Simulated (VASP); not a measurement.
# BeSe (F-43m) in VASP: further runs

One crystal, BeSe, is run at these levels: PBEsol; tasks: relaxation of cell and atoms.

Everything below comes from runs of VASP 6.6.1. Logs are shortened: lines on timing, memory, paths and dates and some standing lists are left out, and cuts for length are marked.

## (1) Starting point

It takes space group F-43m (No. 216, cubic). Conventional cell: a = 5.070 Å, b = 5.070 Å, c = 5.070 Å, α = 90.00°, β = 90.00°, γ = 90.00°. Be (site symmetry -43m) has 4 Se at 2.20 Å as nearest neighbours. Around Se (site symmetry -43m) lie 4 Be at 2.20 Å.

The cell was built by a generator and needn't be a form met in nature.

## (2) Relaxation of cell and atoms, PBEsol

Contents of INCAR:

```
PREC     = Accurate       # precision mode
ENCUT    = 600            # plane-wave cutoff, eV
EDIFF    = 1E-6           # SCF threshold, eV
ISMEAR   = 0              # smearing method
SIGMA    = 0.03           # smearing width, eV
LREAL    = False          # projectors in reciprocal space
LASPH    = True           # aspherical terms in the spheres
NELM     = 80             # most SCF steps
ALGO     = Normal         # electronic algorithm
ISIF     = 3              # what is computed and relaxed
LWAVE    = False          # write WAVECAR
LCHARG   = False          # write CHGCAR
GGA      = PS             # functional
IBRION   = 2              # ionic algorithm
NSW      = 90             # ionic steps
EDIFFG   = -0.01          # ionic threshold
```

Contents of KPOINTS:

```
regular mesh
0
Gamma
  10 10 10
```

Contents of POSCAR:

```
BeSe
1.0
    0.0000000000      2.5350000000      2.5350000000
    2.5350000000      0.0000000000      2.5350000000
    2.5350000000      2.5350000000      0.0000000000
Be Se
1 1
Direct
    0.0000000000      0.0000000000      0.0000000000
    0.2500000000      0.2500000000      0.2500000000
```

Potentials or basis: VASP PAW PBE potentials, release 64 (Be, Se).

Run with:

```console
$ cat potpaw_PBE.64/Be/POTCAR potpaw_PBE.64/Se/POTCAR > POTCAR
$ mpirun -np 1 vasp_std > vasp.out
```

OUTCAR:

```text
PREC = Accurate
   ENCUT = 600
   EDIFF = 1E-6
   ISMEAR = 0
   LREAL = False
   LASPH = True
   NELM = 80
   ISIF = 3
   GGA = PS
   IBRION = 2
   NSW = 90
   EDIFFG = -0.01

 ion  position               nearest neighbor table
   1  0.000  0.000  0.000-   2 2.20   2 2.20   2 2.20   2 2.20
   2  0.250  0.250  0.250-   1 2.20   1 2.20   1 2.20   1 2.20

  LATTYP: Found a face centered cubic cell.
 ALAT       =     5.0700000000

  Lattice vectors:

 A1 = (   0.0000000000,   2.5350000000,   2.5350000000)
 A2 = (   2.5350000000,   0.0000000000,   2.5350000000)
 A3 = (   2.5350000000,   2.5350000000,   0.0000000000)

Analysis of symmetry for initial positions (statically):
=====================================================================
 Subroutine PRICEL returns:
 Original cell was already a primitive cell.

 Routine SETGRP: Setting up the symmetry group for a
 face centered cubic supercell.

 Subroutine GETGRP returns: Found 24 space group operations
 (whereof 24 operations were pure point group operations)
 out of a pool of 48 trial point group operations.

The static configuration has the point symmetry T_d .

Analysis of symmetry for dynamics (positions and initial velocities):
=====================================================================
 Subroutine PRICEL returns:
 Original cell was already a primitive cell.

 Routine SETGRP: Setting up the symmetry group for a
 face centered cubic supercell.

 Subroutine GETGRP returns: Found 24 space group operations
 (whereof 24 operations were pure point group operations)
 out of a pool of 48 trial point group operations.

The dynamic configuration has the point symmetry T_d .

 Subroutine INISYM returns: Found 24 space group operations
 (whereof 24 operations are pure point group operations),
 and found     1 'primitive' translations

----------------------------------------------------------------------------------------

                                     Primitive cell

  volume of cell :      32.5810

  direct lattice vectors                    reciprocal lattice vectors
     0.000000000  2.535000000  2.535000000    -0.197238659  0.197238659  0.197238659
     2.535000000  0.000000000  2.535000000     0.197238659 -0.197238659  0.197238659
     2.535000000  2.535000000  0.000000000     0.197238659  0.197238659 -0.197238659

  length of vectors
     3.585031381  3.585031381  3.585031381     0.341627378  0.341627378  0.341627378

  position of ions in fractional coordinates (direct lattice)
     0.000000000  0.000000000  0.000000000
     0.250000000  0.250000000  0.250000000

  ion indices of the primitive-cell ions
   primitive index   ion index
                 1           1
                 2           2

----------------------------------------------------------------------------------------

 KPOINTS: regular mesh

Automatic generation of k-mesh.
 Grid dimensions read from file:
 generate k-points for:   10   10   10

 Generating k-lattice:

  Cartesian coordinates                     Fractional coordinates (reciprocal lattice)
    -0.019723866  0.019723866  0.019723866     0.100000000  0.000000000  0.000000000
     0.019723866 -0.019723866  0.019723866     0.000000000  0.100000000  0.000000000
     0.019723866  0.019723866 -0.019723866     0.000000000  0.000000000  0.100000000

  Length of vectors
     0.034162738  0.034162738  0.034162738

  Shift w.r.t. Gamma in fractional coordinates (k-lattice)
     0.000000000  0.000000000  0.000000000

 Subroutine IBZKPT returns following result:
 ===========================================

 Found     47 irreducible k-points:

 Following reciprocal coordinates:
            Coordinates               Weight
  0.000000  0.000000  0.000000      1.000000
  0.100000  0.000000  0.000000      8.000000
  0.200000  0.000000  0.000000      8.000000
  0.300000  0.000000  0.000000      8.000000
  0.400000  0.000000  0.000000      8.000000
  0.500000  0.000000  0.000000      4.000000
[... 16 lines left out ...]
  0.300000  0.300000  0.000000      6.000000
  0.400000  0.300000  0.000000     24.000000
 [... further k-points ...]
   k-points           NKPTS =     47   k-points in BZ     NKDIM =     47   number of bands    NBANDS=      8
   number of dos      NEDOS =    301   number of ions     NIONS =      2
   total plane-waves  NPLWV =  27000
   dimension x,y,z NGX =    30 NGY =   30 NGZ =   30
   dimension x,y,z NGXF=    60 NGYF=   60 NGZF=   60
   ions per type =               1   1
   NGX,Y,Z   is equivalent  to a cutoff of  13.91, 13.91, 13.91 a.u.
   NGXF,Y,Z  is equivalent  to a cutoff of  27.82, 27.82, 27.82 a.u.
 SYSTEM =  unknown system
   PREC   = accura    normal or accurate (medium, high low for compatibility)
   ISTART =      0    job   : 0-new  1-cont  2-samecut
   ICHARG =      2    charge: 1-file 2-atom 10-const
   ISPIN  =      1    spin polarized calculation?
   LNONCOLLINEAR =      F non collinear calculations
   LSORBIT =      F    spin-orbit coupling
   LASPH  =      T    aspherical Exc in radial PAW
   ENCUT  =  600.0 eV  44.10 Ry    6.64 a.u.   7.16  7.16  7.16*2*pi/ulx,y,z
   NELM   =     80;   NELMIN=  2; NELMDL= -5     # of ELM steps
   EDIFF  = 0.1E-05   stopping-criterion for ELM
   LREAL  =      F    real-space projection
   EDIFFG = -.1E-01   stopping-criterion for IOM
   NSW    =     90    number of steps for IOM
   IBRION =      2    ionic relax: 0-MD 1-quasi-New 2-CG
   NFREE  =      1    steps in history (QN), initial steepest desc. (CG)
   ISIF   =      3    stress and relaxation
   ISYM   =      2    0-nonsym 1-usesym 2-fastsym
   POTIM  = 0.5000    time-step for ionic-motion
   TEBEG  =    0.0;   TEEND  =   0.0 temperature during run
   PSTRESS=    0.0 pullay stress
   NELECT =       8.0000    total number of electrons
   NUPDOWN=      -1.0000    fix difference up-down
   EMIN   =  10.00;   EMAX   =-10.00  energy-range for DOS
   EFERMI =   0.00;   METHOD = LEGACY
   ISMEAR =     0;   SIGMA  =   0.03  broadening in eV -4-tet -1-fermi 0-gaus
   EFERMI_NEDOS =   21; number of points for ismear=-14 and -15
   IALGO  =     38    algorithm
   IMIX   =      4    mixing-type and parameters
     AMIX     =   0.40;   BMIX     =  1.00
     AMIX_MAG =   1.60;   BMIX_MAG =  1.00
  volume/ion in A,a.u.               =      16.29       109.93
  Fermi-wavevector in a.u.,A,eV,Ry     =   1.025141  1.937235 14.298549  1.050914
  Thomas-Fermi vector in A             =   2.158965
   LORBIT       =      0    0 simple, 1 ext, 2 COOP (PROOUT), +10 PAW based schemes
   GGA     = PS    functional components
   LHFCALC =     F    Hartree Fock is set to
   AEXX    =    0.0000 exact exchange contribution
   IVDW    =     0    specifies the selected vdW correction
   LEPSILON=     F    determine dielectric tensor
   LRPA    =     F    only Hartree local field effects (RPA)
 conjugate gradient relaxation of ions
 non-spin polarized calculation
 Gauss-broadening in eV      SIGMA  =   0.03
  energy-cutoff  :      600.00
  volume of cell :       32.58
 maximum number of plane-waves:      1106
 NGX is ok and might be reduce to    30
   NGX = 15   NGY = 15   NGZ = 15

--------------------------------------- Ionic step        1  -------------------------------------------

 number of electron       7.9999999 magnetization

 Free energy of the ion-electron system (eV)
  ---------------------------------------------------
  ext. energy  EPLUGINS =         0.00000000
  ---------------------------------------------------
  free energy    TOTEN  =        -9.43737029 eV

  energy without entropy =       -9.43737029  energy(sigma->0) =       -9.43737029

------------------------ aborting loop because EDIFF is reached ----------------------------------------

  FORCE on cell =-STRESS in cart. coord.  units (eV):
  Direction    XX          YY          ZZ          XY          YZ          ZX
  --------------------------------------------------------------------------------------
  -------------------------------------------------------------------------------------
  Total        0.6674362      0.6674362      0.6674362      0.0000000     -0.0000000      0.0000000
  in kB       32.8213496     32.8213496     32.8213496      0.0000000     -0.0000000      0.0000000
  external PRESSURE =      32.8213496 kB  Pullay stress =       0.0000000 kB
[... 57 lines left out ...]
  energy  without entropy=       -9.4492266362  energy(sigma->0) =       -9.44922664

--------------------------------------- Ionic step        3  -------------------------------------------

 number of electron       8.0000000 magnetization

 Free energy of the ion-electron system (eV)
  ---------------------------------------------------
  ext. energy  EPLUGINS =         0.00000000
  ---------------------------------------------------
  free energy    TOTEN  =        -9.44999103 eV

  energy without entropy =       -9.44999103  energy(sigma->0) =       -9.44999103

 E-fermi :   3.4936     XC(G=0):  -9.6093

 val. band max:        3.3343807050   @ k =   0.0000   0.0000   0.0000
 cond. band min:       5.7937680368   @ k =   0.5000   0.5000   0.0000
 fundamental gap:      2.4593873317
 Fermi energy:         3.4935807485

 k-point     1 :       0.0000    0.0000    0.0000
  band No.  band energies     occupation
      1     -10.5308      2.00000
      2       3.3344      2.00000
      3       3.3344      2.00000
      4       3.3344      2.00000
      5       7.5975      0.00000
      6       8.3099      0.00000
      7       8.3099      0.00000
      8       8.3099      0.00000
[... 243 lines left out ...]
 k-point    24 :       0.4000    0.3000    0.0000
  band No.  band energies     occupation
      1      -9.1572      2.00000
      2      -1.0052      2.00000
      3       0.8153      2.00000
      4       1.0876      2.00000
      5       6.6661      0.00000
      6       8.3890      0.00000
      7      12.5676      0.00000
      8      12.8149      0.00000

 [... further k-points ...]

------------------------ aborting loop because EDIFF is reached ----------------------------------------

  FORCE on cell =-STRESS in cart. coord.  units (eV):
  Direction    XX          YY          ZZ          XY          YZ          ZX
  --------------------------------------------------------------------------------------
  -------------------------------------------------------------------------------------
  Total        0.0053333      0.0053333      0.0053333      0.0000000      0.0000000      0.0000000
  in kB        0.2524534      0.2524534      0.2524534      0.0000000      0.0000000      0.0000000
  external PRESSURE =       0.2524534 kB  Pullay stress =       0.0000000 kB
[... 17 lines left out ...]
  FREE ENERGIE OF THE ION-ELECTRON SYSTEM (eV)
  ---------------------------------------------------
  free  energy   TOTEN  =        -9.4499910298 eV

  energy  without entropy=       -9.4499910298  energy(sigma->0) =       -9.44999103

 reached required accuracy - stopping structural energy minimisation
```

Run time: 18 s. Hardware: 1 thread of Intel Xeon Platinum 8488C (Sapphire Rapids), shared host; peak memory 0.18 GiB.

What came out:

- Free energy: -9.4500 eV
- Relaxed volume: 16.92 Å³/atom
- Relaxed cell: a = 3.631 Å, b = 3.631 Å, c = 3.631 Å, α = 60.00°, β = 60.00°, γ = 60.00°
- Space group after relaxing (to 0.05 Å): F-43m (No. 216)
- Energy gained by relaxing: 6.3 meV/atom
- Ionic steps: 3
- Pressure after relaxing: 0.0 GPa
- Band gap on the k mesh: 2.46 eV, indirect (least direct gap 4.26 eV)

Step by step:
```
step  energy change (eV)  largest force (eV/Å)  pressure (GPa)  volume (Å³)
   1              0.0000                0.0000            3.28        32.58
   2             -0.0119                0.0000           -0.78        34.18
   3             -0.0126                0.0000            0.03        33.85
```

Final structure:
```xyz
2
Lattice="0.0000 2.5674 2.5674 2.5674 0.0000 2.5674 2.5674 2.5674 0.0000" Properties=species:S:1:pos:R:3 pbc="T T T"
Be    0.0000    0.0000    0.0000
Se    1.2837    1.2837    1.2837
```

Caveat: the PAW data sets were made with another functional, which shifts forces and pressure a little. A hybrid or GW would open this gap; PBEsol tends to underestimate it.

(Continued in part 2 of 2.)
